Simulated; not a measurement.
Level of theory: DFT PBE, scalar-relativistic, plane waves, PAW. All cells share a 420 eV cutoff and Γ-centred k meshes spaced at most about 0.3 Å⁻¹ (about 0.25 or finer for metals, 2π included). No spin polarisation.

All energies are static (0 K, no zero-point motion).

Two forms of Cs₂H were relaxed alike.

1.

```
CELL_PARAMETERS angstrom
-3.75458 3.75458 5.34637
3.75458 -3.75458 5.34637
3.75458 3.75458 -5.34637
ATOMIC_POSITIONS crystal
Cs 0.75377 0.75377 0.00000
Cs 0.24624 0.24624 0.00000
H 0.00000 0.00000 0.00000
```

2.

```
CELL_PARAMETERS angstrom
6.47293 0.00000 0.00000
-3.23647 5.60572 0.00000
0.00000 0.00000 5.33718
ATOMIC_POSITIONS crystal
Cs 0.33333 0.66667 0.50000
Cs 0.66667 0.33333 0.50000
H 0.00000 0.00000 0.50000
```

Problem. Which would you expect to be lower, and how large is the difference?

Solution. Cell 1 is lower, by 187 meV/atom. Cell 1 has space group I4/mmm (No. 139), 100.5 Å³/atom and no gap on its mesh; cell 2 has space group P6/mmm (No. 191), 64.6 Å³/atom and no gap. Counting H atoms around Cs (those within 1.25 times the shortest such distance or 1.15 times the sum of covalent radii), cell 1 has Cs 1 and cell 2 has Cs 3. The lower one is the more open, so pressure narrows the difference. Even the lower one lies +0.20 eV/atom against the reference forms of the elements (uncorrected), so neither is stable at this level. Both come from invented guesses. The lowest form computed isn't among them: it has space group P6_3/mmc (No. 194), 55.2 Å³/atom and lies 218 meV/atom below the best shown.

With hydrogen, zero-point motion can shift such differences by 10 meV/atom or more. Cells relaxed within their symmetry can be saddle points. Some types were kept out of the candidates beforehand, so the set may lack a known form.
